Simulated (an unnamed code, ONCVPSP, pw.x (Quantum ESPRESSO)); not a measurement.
## pw.x on bcc Si: one setting changed

Potential: optimised norm-conserving Vanderbilt (ONCV), ONCVPSP 4.0.1, LDA (Perdew-Wang 92); core [Ne], reference 3s2 3p2; waves: 3s: rc 1.80 bohr, ncon 4, nbas 8, qcut 4.3 1/bohr, 2 projectors, debl 2.9 Ha; 3p: rc 1.80 bohr, ncon 4, nbas 7, qcut 4.1 1/bohr, local; d scattering state at 0.29 Ha: rc 2.00 bohr, ncon 4, nbas 9, qcut 4.6 1/bohr, 1 projector; local part: the p channel; core correction: Teter function, fcfact 3, rcfact 1.4.

The reference run (k-mesh 15³, cutoffs 50/200 Ry, Fermi–Dirac 0.01 Ry, mixing_beta 0.4, conv_thr 1e-9, no spin) gives 0.59 GPa at 14.087 Å³/atom, where all-electron LAPW gives 0.22 GPa. This run, with its own iteration cap, changes k-mesh points per axis to 4.

```
&control
  calculation='scf', prefix='x', pseudo_dir='./', outdir='./tmp', tstress=.true., disk_io='none'
/
&system
  ibrav=0, nat=1, ntyp=1, ecutwfc=50, ecutrho=200, nbnd=9,
  occupations='smearing', smearing='fd', degauss=0.01
/
&electrons
  conv_thr=1e-09, mixing_beta=0.4, electron_maxstep=60
/
ATOMIC_SPECIES
Si 1.0 Si.UPF
CELL_PARAMETERS angstrom
  -1.52143303 1.52143303 1.52143303
  1.52143303 -1.52143303 1.52143303
  1.52143303 1.52143303 -1.52143303
ATOMIC_POSITIONS crystal
Si 0.0000 0.0000 0.0000
K_POINTS automatic
4 4 4 0 0 0
```

```bash
pw.x < Si.scf.in > Si.scf.out
```

Q: How does the run end?

A: It converges in 6 iterations; the free energy moves by +166.0 meV/atom and the pressure by +3.59 GPa.

```
Message from routine setup:
     using ibrav=0 with symmetry is DISCOURAGED, use correct ibrav instead
     lattice parameter (alat)  =       4.9798  a.u.
     unit-cell volume          =      95.0638 (a.u.)^3
     number of electrons       =         4.00
     number of Kohn-Sham states=            9
     kinetic-energy cutoff     =      50.0000  Ry
     charge density cutoff     =     200.0000  Ry
     scf convergence threshold =      1.0E-09
     Exchange-correlation= SLA  PW   NOGX NOGC
     number of k points=     8  Fermi-Dirac smearing, width (Ry)=  0.0100
     iteration #  1     ecut=    50.00 Ry     beta= 0.40
     total energy              =      -8.39307514 Ry
     estimated scf accuracy    <       0.00315834 Ry
     iteration #  2     ecut=    50.00 Ry     beta= 0.40
     total energy              =      -8.39269525 Ry
     estimated scf accuracy    <       0.00091826 Ry
     iteration #  3     ecut=    50.00 Ry     beta= 0.40
     total energy              =      -8.39275555 Ry
     estimated scf accuracy    <       0.00000503 Ry
     iteration #  4     ecut=    50.00 Ry     beta= 0.40
     total energy              =      -8.39275681 Ry
     estimated scf accuracy    <       0.00000007 Ry
     iteration #  5     ecut=    50.00 Ry     beta= 0.40
     total energy              =      -8.39275682 Ry
     estimated scf accuracy    <          5.3E-09 Ry
     iteration #  6     ecut=    50.00 Ry     beta= 0.40
     the Fermi energy is     9.7831 ev
!    total energy              =      -8.39275682 Ry
     estimated scf accuracy    <          2.5E-11 Ry
     smearing contrib. (-TS)   =      -0.00584720 Ry
     The total energy is F=E-TS. E is the sum of the following terms:
     one-electron contribution =       4.78805218 Ry
     hartree contribution      =       0.02841292 Ry
     xc contribution           =      -3.07713515 Ry
     ewald contribution        =     -10.12623958 Ry
     convergence has been achieved in   6 iterations
          total   stress  (Ry/bohr**3)                   (kbar)     P=       41.84
     Message from routine punch:
     Nothing written, as per user request (disk_io='none')
```

The run took about 1.5 s on one core of a shared host (AMD EPYC 7R43 64-Core Processor, 256 threads, 1004 GiB, load 128).

Quantum ESPRESSO was version 7.5.
